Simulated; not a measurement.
Relaxed sheet of SnCl$_{2}$ (a trial structure of the 1T type):

```
Sn Cl
1.0
     4.22937    0.00000    0.00000
    -2.11468    3.66274    0.00000
     0.00000    0.00000   32.00000
Sn Cl
1 2
Direct
  0.00000 0.00000 0.50000
  0.33333 0.66667 0.54745
  0.66667 0.33333 0.45255
```

These are results of DFT PBE+D3(BJ), scalar-relativistic, plane waves, PAW, not measurements. Cutoff 420 eV; k points 9×9×1 on the computed 3-atom cell (Γ-centred); Gaussian smearing, width 0.02 eV; no spin polarisation. No periodic images along c.

Atoms relax at each strain; stress is positive in compression. Unstrained: gap 2.42 eV, thickness 3.037 Å.

Q: How does it respond to biaxial strain of -4, -2, +2, +4, +7 %?

A:
| strain (%) | ΔE (meV/cell) | σxx (N/m) | σyy (N/m) | gap | thickness (Å) |
| --- | --- | --- | --- | --- | --- |
| -4 | 35.2 | 0.96 | 0.96 | 2.68 eV | 3.248 |
| -2 | 8.7 | 0.45 | 0.45 | 2.53 eV | 3.145 |
| +2 | 8.2 | -0.43 | -0.43 | 2.34 eV | 2.930 |
| +4 | 32.3 | -0.78 | -0.78 | 2.28 eV | 2.820 |
| +7 | 93.4 | -1.13 | -1.13 | 2.30 eV | 2.704 |

An odd mesh misses points on the zone edge, so a gap read on it can be too wide.

Wall times with 3 atoms in the input, where recorded: PBE+D3(BJ) cell relaxation, 22 s; PBE+D3(BJ) relaxation (5 runs), 35 to 53 s each. They ran on one thread (processor not recorded). Each time covers all that its run computed. The program was a development build.
